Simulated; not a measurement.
**A sheet of Sc2CO2 under strain**

A free-standing layer, 5 atoms in a cell of 3.208 × 3.208 Å at 120° (terminated MXene, fcc type), 4.88 Å between its outer nuclei, built from a prototype, its stability not tested in these runs. The program: PBE+D3(BJ), PAW, 420 eV, 12×12×1 mesh. It is strained by x per cent equally along both axes, atoms relaxed; y is the tensile stress along x per length. The small cell can't ripple, as a free sheet would under compression.

| x (%) | y (N/m) | vacuum level over E_F (eV) |
| --- | --- | --- |
| -4.0 | -10.02 | 7.10 |
| -2.0 | -5.07 | 6.85 |
| 0.0 | -0.01 | 6.53 |
| 2.0 | 4.33 | 6.26 |
| 4.0 | 7.56 | 6.04 |
| 7.0 | ? | ? |

Fit y = c1 x + c2 x² to the other rows, give the stiffness, and predict the missing row.

Least squares on the rows shown. y = 2.228 x − 0.07779 x². The stiffness C11 + C12 is 100 c1 = 223 N/m, and the parabola would peak at x = 14 %, far outside the rows, so that is no strength. With a term in x³ added, the coefficient of x becomes 2.401, 8 % more, which shows how far this figure hangs on the form. At x = 7.0 the fit asked for gives 11.78 N/m. The run gave 11.80 N/m, so the fit is 0.02 N/m too low, within the rms miss on the fitted rows (0.18 N/m). The form still works here, 38 % of the fitted range beyond its end.

In the withheld run the vacuum level lies 5.77 eV over E_F.

Wall time of the runs with 5 atoms in the input, where recorded: PBE+D3(BJ) relaxation (5 runs), 40 to 50 s each; PBE+D3(BJ) cell relaxation, 56 s. They ran on one thread (processor not recorded). The times give a sense of scale, and aren't a controlled comparison. The program was a development build.
